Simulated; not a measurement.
Orderings of TiMo4 on the bcc lattice

Level of theory: DFT PBE, scalar-relativistic, plane waves, PAW. Settings: cutoff 420 eV, Γ-centred meshes spaced at most about 0.3 Å⁻¹, and about 0.25 Å⁻¹ or finer for metals (2π included), Gaussian smearing. No spin polarisation.

All energies are static (0 K, no zero-point motion). Each row is a relaxed arrangement of Ti and Mo on shared sites of the bcc type. The column n gives the unlike atoms among the 8 nearest shared sites, averaged over those sites; energies count from the lowest row.

| row | space group | source | atoms | n (of 8) | V (Å³/atom) | gap on mesh (eV) | ΔE (meV/atom) |
| --- | --- | --- | --- | --- | --- | --- | --- |
| 1 | Fmmm (No. 69) | invented | 5 | 1.60 | 15.87 | 0 | 89 |
| 2 | C2/m (No. 12) | invented | 5 | 2.40 | 15.79 | 0 | ? |
| 3 | R-3m (No. 166) | invented | 5 | 3.20 | 15.76 | 0 | 0 |
| 4 | I4/mmm (No. 139) | invented | 5 | 3.20 | 15.80 | 0 | 21 |
| 5 | I4/m (No. 87) | invented | 5 | 3.20 | 15.77 | 0 | 14 |

The cell of row 2:

```
Ti Mo
1.0
     6.45813   -2.22121    0.00000
     6.45813    2.22121    0.00000
    -0.38961    0.00000    2.75251
Ti Mo
1 4
Direct
  0.00000 0.00000 0.00000
  0.80066 0.80066 0.20830
  0.39884 0.39884 0.59029
  0.60116 0.60116 0.40971
  0.19934 0.19934 0.79170
```

Question: Estimate the missing energy, and say where the row ranks.

Answer: 39 meV/atom, above row 4 and below row 1. The energy falls with n on the whole, though n alone doesn't fix it. Rows 3 and 4 share n and still differ by 21 meV/atom, so farther pairs, strain or a change of electronic state count too. Row 2: Around Ti lie 6 Mo at 2.72–2.74 Å, 2 Ti at 2.78 Å and 6 Mo at 3.14–3.15 Å; around Mo on its first site lie 7 Mo at 2.70–2.78 Å, 1 Ti at 2.72 Å, 5 Mo at 3.14–3.18 Å and 1 Ti at 3.14 Å; Mo on its second site has 6 Mo at 2.70–2.78 Å, 2 Ti at 2.74 Å, 2 Ti at 3.15 Å and 4 Mo at 3.16–3.22 Å.

The k mesh leaves some 4 meV/atom of noise in the energy of each metallic cell. Only small cells were tried. Some structure types and database cells were kept out of the candidates from the start, so a known form may be missing.
